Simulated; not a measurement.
A free-standing layer: GeI (chair-type layer)

A guessed layer is relaxed in its plane on PAW files, symmetry kept. The start:

```
CELL_PARAMETERS angstrom
3.93600 0.00000 0.00000
-1.96800 3.40868 0.00000
0.00000 0.00000 22.00000
ATOMIC_POSITIONS crystal
Ge 0.33333 0.66667 0.48364
Ge 0.66667 0.33333 0.51636
I 0.33333 0.66667 0.36591
I 0.66667 0.33333 0.63409
```

Level of theory: DFT with PBE, scalar-relativistic, in the program; a Γ-centred 12×12×1 k mesh, Fermi–Dirac smearing of 0.03 eV, no spin polarisation. LAPW: all electrons, basis error target 1 meV/atom; PAW: frozen-core files, cutoff 420 eV.

The relaxation takes a 12×12×1 mesh and no images along the normal. Single points take 16 Å of vacuum and a dipole correction. Whether the layer is stable against distortions or other structures wasn't tested.

Spin–orbit coupling is left out, which matters for the heavy atoms.

(1) What geometry does it relax to?

(2) What are its gap and its levels against the vacuum?

(3) How does its energy compare with the elements (Ge diamond, I solid I2)?

(4) Both vectors of the plane are scaled by 0.97, heights and fractions held. What does LAPW give?

Answers

(1) a = 4.301 Å, 5.810 Å between the outer atoms, shortest distance 2.561 Å. The cell:
```
CELL_PARAMETERS angstrom
4.30104 0.00000 0.00000
-2.15052 3.72481 0.00000
0.00000 0.00000 21.80960
ATOMIC_POSITIONS crystal
Ge 0.33333 0.66667 0.48423
Ge 0.66667 0.33333 0.51577
I 0.33333 0.66667 0.36681
I 0.66667 0.33333 0.63319
```

(2) LAPW: no gap, work function 5.03 eV. PAW: no gap, work function 5.03 eV.

(3) It lies at -0.148 eV/atom by LAPW and -0.149 eV/atom by PAW. PBE lacks dispersion, which leaves layered or molecular solids underbound, be they references or the compound itself.

(4) The energy rises by 12.8 meV/atom, the mean stress in the plane is 1.8 N/m (positive in compression), and the sheet is: no gap, work function 4.87 eV. Read as harmonic, ΔE/(A·ε²) = C11 + C12 ≈ 57 N/m with the atoms clamped, a rough figure, since a strain of this size isn't harmonic.

Timing: 5 timed runs behind this (inputs of 4 atoms) took 29 s to 4.5 min of wall time each (median 90 s), on 2 threads of Arm Neoverse V1. Launch command: `dft run input.yaml --threads 2 --pin off --max-ram 5120MiB --backend cpu --events-out ev --progress --plain --runs-dir out`. The hosts were shared, and the program was a development build.
